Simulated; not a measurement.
Structure: Ga2PN as one 4-atom ordering (R3m) on the zincblende lattice, at its r2SCAN minimum. Space group R3m (No. 160), trigonal; conventional cell a = 3.522 Å, c = 17.450 Å, 15.63 Å³ an atom. N is surrounded by 4 Ga at 1.95–2.11 Å; P is surrounded by 4 Ga at 2.25–2.34 Å; Ga is surrounded by 3 N at 2.11 Å and 1 P at 2.34 Å; Ga is surrounded by 1 N at 1.95 Å and 3 P at 2.25 Å.

```
CELL_PARAMETERS angstrom
1.76122 1.01684 5.81678
-1.76122 1.01684 5.81678
0.00000 -2.03368 5.81678
ATOMIC_POSITIONS crystal
N 0.00071 0.00071 0.00071
P 0.50122 0.50122 0.50122
Ga 0.63539 0.63539 0.63539
Ga 0.11268 0.11268 0.11268
```

The questions ask for values computed with an electronic-structure code on this geometry. These are computed values for a non-magnetic cell that may be hypothetical; none is a measurement.

Given (8×8×8 mesh): With PBE the bands overlap by 0.28 eV (counted from 1, band 18 peaks at Γ and band 19 bottoms out at L–Γ (0.80 of the way from L)): no gap.

Q: How does the gap change from PBE to PBE+SOC (8×8×8)?

A: With PBE+SOC the bands overlap by 0.25 eV (counted from 1, band 36 peaks at Γ and band 37 bottoms out at L–Γ (0.80 of the way from L)): no gap.

Q: How does the gap change from PBE to r2SCAN (8×8×8)?

A: With r2SCAN the bands overlap by 0.12 eV (counted from 1, band 18 peaks at Γ and band 19 bottoms out at L–Γ (0.80 of the way from L)): no gap.

Q: What do these levels agree on?

A: No level opens a gap, but no hybrid is among them, and semilocal functionals can close a real gap.

Only the levels marked +SOC include spin-orbit coupling.

Overlapping bands make a metal at that level, for which these meshes are coarse; small forces, stresses and energy differences are uncertain. A small overlap in a semilocal functional can be an artefact that a hybrid or GW lifts.

Where an edge lies off the special points, it is a point of the mesh or the k point where a search put PBE's edge or least direct gap, reused for the other functionals, whose own edges may lie a little apart; PBE's own value is read along its path and can be a few hundredths of an eV high.

Time and hardware: 5 timed runs behind this (inputs of 4 atoms) took 4.1 to 34 s of wall time each (median 20 s), on 2 threads (processor not recorded). Among them: PBE band structure, 4.1 s; r2SCAN single point, 8.2 s; PBE relaxation, 20 s; r2SCAN relaxation, 34 s. Launch command: `dft run input.yaml --threads 2 --pin off --max-ram 2211MiB --backend cpu --events-out ev --progress --plain --runs-dir out`. This isn't a like-for-like benchmark. The program was a development build.
